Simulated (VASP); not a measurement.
# InAs: convergence, elastic tensor from stress against strain

InAs, F-43m (no. 216), 2 atoms in the cell. PBEsol, elastic tensor from stress against strain; PAW potentials In_d, As (PBE set). VASP 6.6.1.

Wanted: bulk modulus within 1.5 %; shear modulus within 3 %; lowest eigenvalue of the elastic tensor within 5 %.

Geometry: relaxed with this functional.

The series start from Plane-wave cutoff (eV): 360; k mesh: 8x8x8; Strain step: 0.005; SCF threshold (eV): 1e-7; Ions under strain: relaxed at each strain. Each series keeps the choices made before it, and each single choice may use up half of a tolerance. Times cover all steps of a run.

## Plane-wave cutoff (eV)

| Plane-wave cutoff (eV) | Bulk modulus (GPa) | Shear modulus (GPa) | Lowest eigenvalue of the elastic tensor (GPa) |
|---|---|---|---|
| 240 | 54.88 | 22.7 | 28.67 |
| 280 | 55.64 | 23.2 | 29.67 |
| 310 | 55.45 | 23.29 | 29.41 |
| 360 | 55.21 | 23.19 | 29.39 |
| 430 (reference) | 55.81 | 23.43 | 29.69 |

Chosen: 430; the next looser run is off by more than half of the tolerance, so convergence isn't shown beyond this value.

## k mesh

| k mesh | Bulk modulus (GPa) | Shear modulus (GPa) | Lowest eigenvalue of the elastic tensor (GPa) |
|---|---|---|---|
| 6x6x6 | 56.09 | 18.17 | 23.19 |
| 8x8x8 | 55.81 | 23.43 | 29.69 |
| 10x10x10 | 55.8 | 25.2 | 32.15 |
| 12x12x12 (reference) | 55.74 | 25.97 | 33.21 |

Chosen: 12x12x12; the next looser run is off by more than half of the tolerance, so convergence isn't shown beyond this value.

## Strain step

| Strain step | Bulk modulus (GPa) | Shear modulus (GPa) | Lowest eigenvalue of the elastic tensor (GPa) | Time (s) |
|---|---|---|---|---|
| 0.005 | 55.74 | 25.97 | 33.21 | 227 |
| 0.0025 | 55.79 | 25.83 | 33.03 | 215 |
| 0.01 | 55.74 | 26.04 | 33.65 | 218 |
| 0.02 | 55.82 | 26.44 | 33.98 | 196 |
| 0.04 | 55.98 | 26.4 | 33.81 | 176 |

Chosen: 0.005; no other choice that stays within half of the tolerance saves 30 % of the time.

## SCF threshold (eV)

| SCF threshold (eV) | Bulk modulus (GPa) | Shear modulus (GPa) | Lowest eigenvalue of the elastic tensor (GPa) | Time (s) |
|---|---|---|---|---|
| 0.001 | 54.12 | 27.2 | 32.86 | 246 |
| 0.0001 | 55.65 | 28.05 | 33.05 | 157 |
| 1e-5 | 55.71 | 26.73 | 33.26 | 164 |
| 1e-7 (reference) | 55.74 | 25.97 | 33.21 | 227 |

Chosen: 1e-7; the next looser run is off by more than half of the tolerance, so convergence isn't shown beyond this value.

## Ions under strain

| Ions under strain | Bulk modulus (GPa) | Shear modulus (GPa) | Lowest eigenvalue of the elastic tensor (GPa) | Time (s) |
|---|---|---|---|---|
| relaxed at each strain | 55.74 | 25.97 | 33.21 | 227 |
| clamped | 55.74 | 34.9 | 33.21 | 132 |

Chosen: relaxed at each strain.

The chosen settings are those of the reference run.

## The input

INCAR:
```
SYSTEM = InAs
  PREC = Accurate
  ENCUT = 430
  EDIFF = 1E-7
  ISMEAR = 0
  SIGMA = 0.02
  LREAL = .FALSE.
  LASPH = .TRUE.
  ALGO = Normal
  NELM = 120
  LWAVE = .FALSE.
  LCHARG = .FALSE.
  GGA = PS
  ISIF = 2
  KPAR = 4
  IBRION = 2
  NSW = 30
  EDIFFG = -0.002
```

KPOINTS:
```
Automatic mesh
0
Gamma
  12 12 12
  0 0 0
```

POSCAR.step1:
```
AsIn
 1.0000000000000000
     0.0000000000000000    3.0456918074519579    3.0456918074519579
     3.0304633484146981    0.0000000000000000    3.0456918074519579
     3.0304633484146981    3.0456918074519579    0.0000000000000000
 In  As
   1   1
Direct
  0.0000000000000000  0.0000000000000000  0.0000000000000000
  0.7499999999999999  0.7500000000000002  0.7500000000000001
```

POSCAR.step2:
```
AsIn
 1.0000000000000000
     0.0000000000000000    3.0456918074519579    3.0456918074519579
     3.0609202664892172    0.0000000000000000    3.0456918074519579
     3.0609202664892172    3.0456918074519579    0.0000000000000000
 In  As
   1   1
Direct
  0.0000000000000000  0.0000000000000000 -0.0000000000000000
  0.7500000000000000  0.7500000000000002  0.7500000000000000
```

POSCAR.step3:
```
AsIn
 1.0000000000000000
     0.0000000000000000    3.0380775779333278    3.0380775779333278
     3.0456918074519579   -0.0076142295186299    3.0456918074519579
     3.0456918074519579    3.0456918074519579   -0.0076142295186299
 In  As
   1   1
Direct
  0.0000000000000000  0.0000000000000000  0.0000000000000000
  0.7499999999999999  0.7500000000000001  0.7500000000000002
```

POSCAR.step4:
```
AsIn
 1.0000000000000000
     0.0000000000000000    3.0533060369705880    3.0533060369705880
     3.0456918074519579    0.0076142295186299    3.0456918074519579
     3.0456918074519579    3.0456918074519579    0.0076142295186299
 In  As
   1   1
Direct
  0.0000000000000000  0.0000000000000000 -0.0000000000000000
  0.7499999999999998  0.7499999999999999  0.7500000000000001
```

Commands (each step's output is kept before the next begins):
```
cat potpaw_PBE.64/In_d/POTCAR potpaw_PBE.64/As/POTCAR > POTCAR
cp POSCAR.step1 POSCAR
mpirun -np 4 vasp_std > vasp.out
rm WAVECAR CHG
cp POSCAR.step2 POSCAR
mpirun -np 4 vasp_std > vasp.out
rm WAVECAR CHG
cp POSCAR.step3 POSCAR
mpirun -np 4 vasp_std > vasp.out
rm WAVECAR CHG
cp POSCAR.step4 POSCAR
mpirun -np 4 vasp_std > vasp.out
```

Limits: the cell was relaxed beforehand at a higher cutoff and on a dense mesh; whether these settings would do for relaxing it wasn't tried.

The chosen input took VASP 6.6.1 227 s on 4 cores (Intel Xeon Platinum 8488C (Sapphire Rapids)), a shared host.

## An input that fails: stress not computed (ISIF 0)

It runs to its end, but its output holds no elastic tensor.

Changes against the starting input:
```
(all steps)
- ISIF = 2
+ ISIF = 0
```
